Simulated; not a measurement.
CsI built on the rocksalt prototype, relaxed with r2SCAN: space group Fm-3m (No. 225), cubic; conventional cell a = 7.786 Å, 59.01 Å³ an atom. Around Cs lie 6 I at 3.89 Å; around I lie 6 Cs at 3.89 Å. It was then strained (uniaxial along [111], other directions held), atoms relaxed again within the symmetry left. Unstrained, HSE06 gives 4.886 eV (Γ, 4×4×4 mesh), and the band edges keep their places in every row. Only one sign of strain is shown, since it lowers the symmetry, and equivalent edge states can then move with another slope on the other side. Stress is positive in compression. No spin polarisation and no zero-point or thermal motion; the cell was built from a prototype and may be hypothetical.

Axes as in this cell:
```
Cs I
1.0
     0.00000    3.89321    3.89321
     3.89321    0.00000    3.89321
     3.89321    3.89321    0.00000
Cs I
1 1
Direct
  0.00000 0.00000 0.00000
  0.50000 0.50000 0.50000
```

| strain (%) | ε | ΔE_g, HSE06 (eV) | Δmean stress, r2SCAN (GPa) |
| --- | --- | --- | --- |
| -3.11 | -0.0311 | +0.042 | +0.32 |
| -1.33 | -0.0133 | +0.019 | +0.13 |
| -0.32 | -0.0032 | +0.005 | +0.03 |

(1) Fit ΔE_g = a x + b x² to these rows by least squares, with x = ε.

(2) Fit the change of mean stress in the same way.

(3) Predict the withheld row at -0.64 % (x = -0.0064).

Results:

(1) The normal equations take Σx² = 1.154e-03, Σx³ = -3.247e-05, Σx⁴ = 9.669e-07, ΣxΔE = -1.575e-03 and Σx²ΔE = 4.403e-05, and give a = -1.50 eV, b = -4.8 eV; the largest residual is 0.000 eV.

(2) Δmean stress = -9.4 x + (29) x² GPa. The volume strain equals ε here, so in a cubic crystal the slope, 9 GPa, is the bulk modulus.

(3) ΔE_g ≈ -1.50 × (-0.0064) + (-4.8) × (-0.0064)² = +0.009 eV, and Δmean stress ≈ +0.06 GPa. The runs give +0.009 eV and +0.06 GPa, off by 0.000 eV and 0.00 GPa.

Spin-orbit coupling is left out, which matters wherever the heavy atoms make up the band edges.

Run times: 14 timed runs behind this (inputs of 2 atoms) took 2.4 to 87 s of wall time each (median 9.2 s), on 2 to 4 threads (processor not recorded). Among them: r2SCAN single point (5 runs), 2.9 to 7.6 s each on 2 to 4 threads; r2SCAN relaxation, 11 s on 2 threads; HSE06 single point (5 runs), 27 to 87 s each on 2 to 4 threads. Launch command of the longest: `dft run input.yaml --threads 4 --pin off --max-ram 3686MiB --backend cpu --events-out ev --progress --plain --runs-dir out`. This isn't a like-for-like benchmark. The program was a development build.
